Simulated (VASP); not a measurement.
# How SCF threshold and PAW data sets change a VASP run on HfO2

How sensitive are energy, pressure and forces of HfO2 to the SCF threshold and PAW data sets? The atoms are off their equilibrium sites, so that forces can be compared too. The series runs use LDA. The SCF threshold tried: EDIFF = 0.01; EDIFF = 0.001; EDIFF = 1E-04; EDIFF = 1E-05; EDIFF = 1E-06; EDIFF = 1E-08. The PAW data sets tried: minimal 64: Hf O; recommended 64: Hf_pv O; recommended 54: Hf_pv O; semicore 64: Hf_sv O; gw 64: Hf_sv_GW O_GW; hard 64: Hf_pv O_h; soft 64: Hf_pv O_s. The atoms of the start are displaced at random from the sites of a Fm-3m cell.

Method: LDA; plane waves and PAW (Hf_pv, O), in the first sound run; inputs show where later runs differ, in VASP 6.6.1.

## (1) The starting structure

The structure is triclinic, space group P1 (No. 1). The conventional cell has a = 3.617 Å, b = 3.617 Å, c = 3.617 Å, α = 60.00°, β = 60.00°, γ = 60.00°. Nearest to Hf lie 8 O at 2.15 to 2.26 Å. Nearest to O lie 4 Hf at 2.15 to 2.25 Å. O has 4 Hf at 2.18 to 2.26 Å nearest. Farther neighbours and most contacts between anions are not listed.

Coordinates:

```xyz
3
Lattice="0.0000 2.5575 2.5575 2.5575 0.0000 2.5575 2.5575 2.5575 0.0000" Properties=species:S:1:pos:R:3 pbc="T T T"
Hf   -0.0370   -0.0159    0.0251
O     1.2940    1.2882    1.2664
O     3.8110    3.8392    3.8137
```

## (2) SCF threshold: EDIFF = 0.01

EDIFF stops the electronic loop; forces need it tighter than energies do. LDA, the lowest rung, knows the local density alone.

INCAR

```
SYSTEM = HfO2
PREC = Accurate
ENCUT = 520
EDIFF = 0.01
NELM = 100
ISMEAR = -1
SIGMA = 0.05
LREAL = .FALSE.
ALGO = Normal
GGA = CA
NBANDS = 17
LASPH = .TRUE.
LORBIT = 11
LWAVE = .FALSE.
LCHARG = .FALSE.
KPAR = 4
ISIF = 2
```

POSCAR

```
HfO2
1.0
    0.0000000000      2.5575000000      2.5575000000
    2.5575000000      0.0000000000      2.5575000000
    2.5575000000      2.5575000000      0.0000000000
Hf O
1 2
Direct
    0.0090260000      0.0007760000     -0.0152430000
    0.2464370000      0.2487370000      0.2572420000
    0.7510910000      0.7400870000      0.7500430000
```

KPOINTS

```
Automatic mesh
0
Gamma
9 9 9
0 0 0
```

PAW data sets: Hf_pv and O (PBE family, release 64).

Started as:

```bash
$ mpirun -np 4 vasp_std
```

The log of the run:

```text
[banner, memory and clock lines left out]
running    4 mpi-ranks, on    1 nodes
 distrk:  each k-point on    1 cores,    4 groups
 distr:  one band on    1 cores,    1 groups

 POSCAR found type information on POSCAR HfO
 POSCAR found :  2 types and       3 ions
|                                                                             |
|               ----> ADVICE to this user running VASP <----                  |
|                                                                             |
|     You enforced a specific xc type in the INCAR file but a different       |
|     [... a line on the potential file left out ...]
|     I HOPE YOU KNOW WHAT YOU ARE DOING!                                     |
|                                                                             |

 LDA part: xc-table for (Slater(with rela. corr.)+CA(PZ))
 , standard interpolation
 POSCAR, INCAR and KPOINTS ok, starting setup
 FFT: planning ... GRIDC
 FFT: planning ... GRID_SOFT
 FFT: planning ... GRID
 WAVECAR not read
 entering main loop
       N       E                     dE             d eps       ncg     rms          rms(c)
DAV:   1     0.876115299478E+02    0.87612E+02   -0.12722E+04 12450   0.128E+03
DAV:   2    -0.347243619830E+02   -0.12234E+03   -0.11908E+03 16463   0.294E+02
DAV:   3    -0.383885071998E+02   -0.36641E+01   -0.36556E+01 14350   0.463E+01
DAV:   4    -0.384096124305E+02   -0.21105E-01   -0.21101E-01 16450   0.392E+00
DAV:   5    -0.384097424563E+02   -0.13003E-03   -0.12999E-03 11445   0.294E-01    0.465E+01
DAV:   6    -0.332470750385E+02    0.51627E+01   -0.21944E+01 12841   0.324E+01    0.408E+01
DAV:   7    -0.330655740267E+02    0.18150E+00   -0.84760E-01 13814   0.757E+00    0.282E+01
DAV:   8    -0.330101259396E+02    0.55448E-01   -0.34127E-01 12542   0.522E+00    0.803E+00
DAV:   9    -0.329872315657E+02    0.22894E-01   -0.61072E-02 12694   0.217E+00    0.253E+00
DAV:  10    -0.329869298603E+02    0.30171E-03   -0.25314E-03  6330   0.393E-01
   1 F= -.32986930E+02 E0= -.32986930E+02  d E =-.128900E-10
```

The job ended after 23 s (4 MPI ranks of Intel Xeon Platinum 8488C (Sapphire Rapids), shared host; peak memory 1.2 GiB).

Lines that name or quote the potential files are left out of all logs, and their timing lines are given in words.

Parts of OUTCAR (step 2):

```text
ion  position               nearest neighbor table
   1  0.009  0.001  0.985-   2 2.15   3 2.18   3 2.19   2 2.22   3 2.23   2 2.24   2 2.25   3 2.26

  LATTYP: Found a face centered cubic cell.
 ALAT       =     5.1150000000

 Subroutine GETGRP returns: Found  1 space group operations
 (whereof  1 operations were pure point group operations)

The static configuration has the point symmetry C_1 .

 Found    365 irreducible k-points:

   k-points           NKPTS =    365   k-points in BZ     NKDIM =    365   number of bands    NBANDS=     17

   dimension x,y,z NGX =    28 NGY =   28 NGZ =   28
   dimension x,y,z NGXF=    56 NGYF=   56 NGZF=   56

   ENCUT  =  520.0 eV  38.22 Ry    6.18 a.u.   6.72  6.72  6.72*2*pi/ulx,y,z

   NELECT =      22.0000    total number of electrons

 k-points in reciprocal lattice and weights: Automatic mesh
   0.00000000  0.00000000  0.00000000       0.001
   0.11111111  0.00000000  0.00000000       0.003
   0.00000000  0.11111111  0.00000000       0.003
   0.00000000  0.00000000  0.11111111       0.003
   0.11111111  0.11111111  0.11111111       0.003
   0.22222222  0.00000000  0.00000000       0.003
   0.00000000  0.22222222  0.00000000       0.003
   0.00000000  0.00000000  0.22222222       0.003
   0.22222222  0.22222222  0.22222222       0.003
[...]
-0.44444444  0.22222222 -0.22222222       0.003
   0.22222222  0.44444444 -0.33333333       0.003

 average (electrostatic) potential at core
       1 -37.4999       2 -69.7100       3 -69.7074

 E-fermi :   4.7238

 k-point     1 :       0.0000    0.0000    0.0000
  band No.  band energies     occupation
    ...
      7      -1.5736      2.00000
      8      -1.5246      2.00000
      9       3.0178      2.00000
     10       3.0611      2.00000
     11       3.0862      2.00000
     12       7.3365      0.00000
     13       7.3615      0.00000
     14       9.1408      0.00000
     15      13.5864      0.00000
     16      13.7307      0.00000
    ...

 k-point     2 :       0.1111    0.0000    0.0000
  band No.  band energies     occupation
    ...
      7      -1.4410      2.00000
      8      -1.2072      2.00000
      9       2.6625      2.00000
     10       2.8124      2.00000
     11       2.8749      2.00000
     12       7.5574      0.00000
     13       7.5887      0.00000
     14       9.6471      0.00000
     15      13.0720      0.00000
     16      13.4740      0.00000
    ...

 k-point     3 :       0.0000    0.1111    0.0000
  band No.  band energies     occupation
    ...
      7      -1.4091      2.00000
      8      -1.2367      2.00000
      9       2.6624      2.00000
     10       2.7919      2.00000
     11       2.8661      2.00000
     12       7.5692      0.00000
     13       7.5961      0.00000
     14       9.6247      0.00000
     15      13.2077      0.00000
     16      13.3774      0.00000
    ...

  Total       -3.9038128     -3.9368996     -3.9295028     -0.0202240     -0.2223717     -0.0773539
  in kB     -186.9487830   -188.5332715   -188.1790439     -0.9685010    -10.6491059     -3.7043840
  external PRESSURE =    -187.8870328 kB  Pullay stress =       0.0000000 kB

  energy-cutoff  :      520.00
  volume of cell :       33.46
      direct lattice vectors                 reciprocal lattice vectors
     0.000000000  2.557500000  2.557500000    -0.195503421  0.195503421  0.195503421
     2.557500000  0.000000000  2.557500000     0.195503421 -0.195503421  0.195503421
     2.557500000  2.557500000  0.000000000     0.195503421  0.195503421 -0.195503421

 POSITION                                       TOTAL-FORCE (eV/Angst)
 -----------------------------------------------------------------------------------
      2.52050      2.54160      0.02507         0.101548      0.096901     -0.155431
      1.29404      1.28816      1.26641        -0.411664     -0.126173      0.008617
      3.81101      3.83915      3.81369         0.310117      0.029271      0.146814
 -----------------------------------------------------------------------------------
    total drift:                               -0.000285     -0.000212      0.000681

  FREE ENERGIE OF THE ION-ELECTRON SYSTEM (eV)
  ---------------------------------------------------
  free  energy   TOTEN  =       -32.9869298603 eV

  energy  without entropy=      -32.9869298603  energy(sigma->0) =      -32.98692986

 total charge
# of ion       s       p       d       tot
------------------------------------------
    1        0.286   6.565   1.359   8.210
    2        1.547   3.509   0.000   5.056
    3        1.546   3.509   0.000   5.055
--------------------------------------------------
tot          3.379  13.583   1.359  18.321

[... 3 further parts left out ...]
```

The gap is read on the k-mesh alone, so it is an upper bound where the band edges lie off the mesh. Spin-orbit coupling is off here; with elements this heavy it splits and shifts levels by tenths of an eV or more. Harder data sets than Hf_pv exist (the GW ones), and pressures, volumes and forces can shift noticeably with them. The PAW data sets were made with PBE, though LDA sets exist; this is a small mismatch.

This step gave:

```yaml
scf_cycles: 10
electrons: 22
bands: 17
irreducible_k_points: 365
symmetry_operations: 1
free_energy_toten: -32.99 eV
fermi_energy: 4.724 eV
pressure: -18.79 GPa
metallic: no
valence_top_at_k: 0, -0.4444, 0.4444
conduction_bottom_at_k: 0, 0.4444, 0.4444
least_direct_gap_at_k: 0.1111, -0.4444, -0.4444
gap_on_the_k_mesh: 3.636 eV
least_direct_gap_on_the_k_mesh: 3.756 eV
```

The series starts at -10.9956 eV an atom and -18.79 GPa, after 10 cycles in 23 s.

## (3) SCF threshold: EDIFF = 0.001

Changes to INCAR since step 2:

```diff
@@ -3,3 +3,3 @@
 ENCUT = 520
-EDIFF = 0.01
+EDIFF = 0.001
 NELM = 100
```

POSCAR is that of step 2.

KPOINTS is that of step 2.

Started as:

```bash
$ mpirun -np 4 vasp_std
```

The log of the run:

```text
[banner, memory and clock lines left out]
running    4 mpi-ranks, on    1 nodes
[...]
[... a notice as in an earlier step ...]

 LDA part: xc-table for (Slater(with rela. corr.)+CA(PZ))
 , standard interpolation
 POSCAR, INCAR and KPOINTS ok, starting setup
[...]
entering main loop
       N       E                     dE             d eps       ncg     rms          rms(c)
[... 4 cycles as in an earlier step ...]
DAV:   5    -0.384097521370E+02   -0.13971E-03   -0.13969E-03 13565   0.294E-01    0.465E+01
DAV:   6    -0.332472463114E+02    0.51625E+01   -0.21946E+01 12841   0.324E+01    0.408E+01
DAV:   7    -0.330655893537E+02    0.18166E+00   -0.84688E-01 13814   0.757E+00    0.282E+01
DAV:   8    -0.330101754593E+02    0.55414E-01   -0.34170E-01 12542   0.522E+00    0.804E+00
DAV:   9    -0.329872313857E+02    0.22944E-01   -0.61206E-02 12694   0.218E+00    0.254E+00
DAV:  10    -0.329869534688E+02    0.27792E-03   -0.27691E-03 15014   0.393E-01
   1 F= -.32986953E+02 E0= -.32986953E+02  d E =-.129080E-10
```

Run time: 25 s. Hardware: 4 MPI ranks; peak memory 1.2 GiB; 94 s of CPU time.

From OUTCAR (step 3):

```text
  Total       -3.9098260     -3.9429318     -3.9354881     -0.0200439     -0.2214406     -0.0771797
  in kB     -187.2367496   -188.8221429   -188.4656725     -0.9598754    -10.6045152     -3.6960384
  external PRESSURE =    -188.1748550 kB  Pullay stress =       0.0000000 kB

 POSITION                                       TOTAL-FORCE (eV/Angst)
 -----------------------------------------------------------------------------------
      2.52050      2.54160      0.02507         0.101660      0.096953     -0.155522
      1.29404      1.28816      1.26641        -0.411737     -0.126176      0.008644
      3.81101      3.83915      3.81369         0.310077      0.029223      0.146878
 -----------------------------------------------------------------------------------
    total drift:                               -0.000581     -0.000447      0.001091

  FREE ENERGIE OF THE ION-ELECTRON SYSTEM (eV)
  ---------------------------------------------------
  free  energy   TOTEN  =       -32.9869534688 eV

  energy  without entropy=      -32.9869534688  energy(sigma->0) =      -32.98695347

[... 2 parts as in an earlier step ...]

[... 1 further part left out ...]
[key lines of the parts left out:]
E-fermi :   4.7237
```

Against the run before the energy moves by -0.01 meV an atom and the pressure by -0.03 GPa, after 10 cycles in 25 s.

## (4) SCF threshold: EDIFF = 1E-04

Changes to INCAR since step 3:

```diff
@@ -3,3 +3,3 @@
 ENCUT = 520
-EDIFF = 0.001
+EDIFF = 1E-04
 NELM = 100
```

POSCAR is that of step 3.

KPOINTS is that of step 3.

Started as:

```bash
$ mpirun -np 4 vasp_std
```

The log of the run:

```text
[... set-up lines as in an earlier step ...]
 entering main loop
       N       E                     dE             d eps       ncg     rms          rms(c)
[... 4 cycles as in an earlier step ...]
DAV:   5    -0.384097572023E+02   -0.14477E-03   -0.14477E-03 14805   0.294E-01    0.465E+01
DAV:   6    -0.332473487533E+02    0.51624E+01   -0.21948E+01 12841   0.324E+01    0.408E+01
DAV:   7    -0.330655993236E+02    0.18175E+00   -0.84654E-01 13814   0.757E+00    0.282E+01
DAV:   8    -0.330102083306E+02    0.55391E-01   -0.34198E-01 12542   0.523E+00    0.805E+00
DAV:   9    -0.329872313129E+02    0.22977E-01   -0.61296E-02 12694   0.218E+00    0.254E+00
DAV:  10    -0.329869535708E+02    0.27774E-03   -0.27714E-03 16138   0.394E-01    0.896E-02
DAV:  11    -0.329869321606E+02    0.21410E-04   -0.14889E-04 11416   0.961E-02
   1 F= -.32986932E+02 E0= -.32986932E+02  d E =-.209463E-10
```

Elapsed: 28 s, on 4 MPI ranks; peak memory 1.2 GiB; 1.8 min of CPU time.

OUTCAR, selected parts (step 4):

```text
  Total       -3.8652914     -3.8985034     -3.8910455     -0.0203945     -0.2225940     -0.0773200
  in kB     -185.1040428   -186.6945248   -186.3373723     -0.9766693    -10.6597522     -3.7027591
  external PRESSURE =    -186.0453133 kB  Pullay stress =       0.0000000 kB

 POSITION                                       TOTAL-FORCE (eV/Angst)
 -----------------------------------------------------------------------------------
      2.52050      2.54160      0.02507         0.101312      0.096703     -0.155081
      1.29404      1.28816      1.26641        -0.412479     -0.126173      0.008173
      3.81101      3.83915      3.81369         0.311167      0.029469      0.146908
 -----------------------------------------------------------------------------------
    total drift:                               -0.000001      0.000032      0.000299

  FREE ENERGIE OF THE ION-ELECTRON SYSTEM (eV)
  ---------------------------------------------------
  free  energy   TOTEN  =       -32.9869321606 eV

  energy  without entropy=      -32.9869321606  energy(sigma->0) =      -32.98693216

[... 2 parts as in an earlier step ...]

[... 1 further part left out ...]
[key lines of the parts left out:]
E-fermi :   4.7005
```

Against the run before the energy moves by +0.01 meV an atom and the pressure by +0.21 GPa, after 11 cycles in 28 s.

## (5) SCF threshold: EDIFF = 1E-05

Changes to INCAR since step 4:

```diff
@@ -3,3 +3,3 @@
 ENCUT = 520
-EDIFF = 1E-04
+EDIFF = 1E-05
 NELM = 100
```

POSCAR is that of step 4.

KPOINTS is that of step 4.

Started as:

```bash
$ mpirun -np 4 vasp_std
```

The log of the run:

```text
[... set-up lines as in an earlier step ...]
 entering main loop
       N       E                     dE             d eps       ncg     rms          rms(c)
[... 10 cycles as in an earlier step ...]
DAV:  11    -0.329869323723E+02    0.21198E-04   -0.15101E-04 13625   0.961E-02    0.965E-02
DAV:  12    -0.329869329808E+02   -0.60842E-06   -0.10384E-05  9832   0.252E-02
   1 F= -.32986933E+02 E0= -.32986933E+02  d E =-.257956E-10
```

It took 30 s on 4 MPI ranks; peak memory 1.1 GiB; 1.9 min of CPU time.

OUTCAR, selected parts (step 5):

```text
  Total       -3.8563284     -3.8895665     -3.8820358     -0.0202460     -0.2218157     -0.0770826
  in kB     -184.6748139   -186.2665444   -185.9059075     -0.9695544    -10.6224798     -3.6913895
  external PRESSURE =    -185.6157553 kB  Pullay stress =       0.0000000 kB

 POSITION                                       TOTAL-FORCE (eV/Angst)
 -----------------------------------------------------------------------------------
      2.52050      2.54160      0.02507         0.101253      0.096651     -0.154999
      1.29404      1.28816      1.26641        -0.412434     -0.126115      0.008114
      3.81101      3.83915      3.81369         0.311180      0.029464      0.146885
 -----------------------------------------------------------------------------------
    total drift:                                0.000219      0.000236     -0.000043

  FREE ENERGIE OF THE ION-ELECTRON SYSTEM (eV)
  ---------------------------------------------------
  free  energy   TOTEN  =       -32.9869329808 eV

  energy  without entropy=      -32.9869329807  energy(sigma->0) =      -32.98693298

[... 2 parts as in an earlier step ...]

[... 1 further part left out ...]
[key lines of the parts left out:]
E-fermi :   4.6904
```

Against the run before the energy stays within 0.01 meV an atom; the pressure moves by +0.04 GPa, after 12 cycles in 30 s.

## (6) SCF threshold: EDIFF = 1E-06

Changes to INCAR since step 5:

```diff
@@ -3,3 +3,3 @@
 ENCUT = 520
-EDIFF = 1E-05
+EDIFF = 1E-06
 NELM = 100
```

POSCAR is that of step 5.

KPOINTS is that of step 5.

Started as:

```bash
$ mpirun -np 4 vasp_std
```

The log of the run:

```text
[... set-up lines as in an earlier step ...]
 entering main loop
       N       E                     dE             d eps       ncg     rms          rms(c)
[... 11 cycles as in an earlier step ...]
DAV:  12    -0.329869330762E+02   -0.70387E-06   -0.11338E-05 17067   0.252E-02    0.208E-02
DAV:  13    -0.329869330879E+02   -0.11679E-07   -0.30741E-07  7199   0.498E-03
   1 F= -.32986933E+02 E0= -.32986933E+02  d E =-.282230E-10
```

Elapsed: 35 s, on 4 MPI ranks; peak memory 1.2 GiB.

OUTCAR, selected parts (step 6):

```text
  Total       -3.8537242     -3.8869490     -3.8794368     -0.0202667     -0.2219376     -0.0771278
  in kB     -184.5501038   -186.1411965   -185.7814482     -0.9705492    -10.6283192     -3.6935563
  external PRESSURE =    -185.4909162 kB  Pullay stress =       0.0000000 kB

 POSITION                                       TOTAL-FORCE (eV/Angst)
 -----------------------------------------------------------------------------------
      2.52050      2.54160      0.02507         0.101265      0.096668     -0.155027
      1.29404      1.28816      1.26641        -0.412414     -0.126132      0.008147
      3.81101      3.83915      3.81369         0.311148      0.029464      0.146880
 -----------------------------------------------------------------------------------
    total drift:                                0.000292      0.000268     -0.000127

  FREE ENERGIE OF THE ION-ELECTRON SYSTEM (eV)
  ---------------------------------------------------
  free  energy   TOTEN  =       -32.9869330879 eV

  energy  without entropy=      -32.9869330879  energy(sigma->0) =      -32.98693309

[... 2 parts as in an earlier step ...]

[... 1 further part left out ...]
[key lines of the parts left out:]
E-fermi :   4.6856
```

Against the run before the energy stays within 0.01 meV an atom; the pressure moves by +0.01 GPa, after 13 cycles in 35 s.

(Part 1 of 3 ends here.)

[Lines on the potential files, build, host, timing and source positions are cut from VASP's logs without a mark.]

[Logs are printed without paths, hosts, clocks, repeated set-up lines and the standing remarks that a program may print on its own settings, such as how far it seeks lower states.]

[Hosts, paths, dates, database ids (printed as entryN), source tags and the programs' standing remarks are cut or masked in the printed files.]

[A measured line is paired with the nearest computed mode of its activity, which favours agreement.]

[In band tables of VASP the shares of atoms and orbitals are scaled to a sum of 1 inside the atoms' spheres.]
